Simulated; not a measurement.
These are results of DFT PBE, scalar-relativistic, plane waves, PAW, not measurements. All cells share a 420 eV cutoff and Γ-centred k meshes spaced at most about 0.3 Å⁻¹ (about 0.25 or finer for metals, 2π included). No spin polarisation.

Each guess is relaxed in cell and atoms at zero pressure, on a coarse mesh first where it starts far from rest and then on a converged one. The steps can't lower the symmetry of the start, but it can rise. Energies are static (0 K, no zero-point motion).

Two unrelaxed guesses for Be3ZnO:

A.

```yaml
crystal:
  lattice:
    - [4.29501, 0.00000, 0.00000]
    - [-2.14750, 3.71959, 0.00000]
    - [0.00000, 0.00000, 3.13448]
  atoms:
    - { symbol: Be, position: [0.83298, 0.16702, 0.00000] }
    - { symbol: Be, position: [0.83298, 0.66595, 0.00000] }
    - { symbol: Be, position: [0.33405, 0.16702, 0.00000] }
    - { symbol: Zn, position: [0.33333, 0.66667, 0.00000] }
    - { symbol: O, position: [0.00000, 0.00000, 0.50000] }
```

B.

```yaml
crystal:
  lattice:
    - [3.51290, 0.00000, 0.00000]
    - [0.00000, 3.51290, 0.00000]
    - [0.00000, 0.00000, 3.51290]
  atoms:
    - { symbol: Be, position: [0.00000, 0.50000, 0.50000] }
    - { symbol: Be, position: [0.50000, 0.50000, 0.00000] }
    - { symbol: Be, position: [0.50000, 0.00000, 0.50000] }
    - { symbol: Zn, position: [0.00000, 0.00000, 0.00000] }
    - { symbol: O, position: [0.50000, 0.50000, 0.50000] }
```

**Question.** Which guess leads to the lower structure, and by how much?

**Answer.** A ends lower, by 25 meV/atom. A: P-6m2 at 10.0 Å³/atom → P-6m2 at 9.7 Å³/atom; B: Pm-3m at 8.7 Å³/atom → Pm-3m (antiperovskite type) at 9.2 Å³/atom. Counting Be or Zn atoms around O (for each partner element, those within 1.25 times its shortest distance or 1.15 times the sum of covalent radii, where it is the nearest in units of that sum or under 1.3), the end of A and the end of B both have O 6. End of A. Conventional cell: a = 4.688 Å, c = 2.538 Å. Around Be lie 2 O at 1.87 Å, 4 Be at 2.31–2.38 Å, 2 Zn at 2.34 Å and 2 Be at 2.54 Å; Zn has 6 Be at 2.34 Å and 2 Zn at 2.54 Å; O has 6 Be at 1.87 Å. End of B. Conventional cell: a = 3.578 Å. Be is surrounded by 2 O at 1.79 Å, 4 Zn at 2.53 Å and 8 Be at 2.53 Å; Zn has 12 Be at 2.53 Å; O has 6 Be at 1.79 Å.

Cells without such a test can be saddle points. Shaken at random and relaxed again, the end of A falls into a cell with space group Cm (No. 8), 0.35 eV/atom lower and the lowest form computed, so it is a saddle point or a shallow minimum. For metals, differences of a few meV/atom aren't resolved. Some candidate types were left out of the draw beforehand, so a known form may be missing.
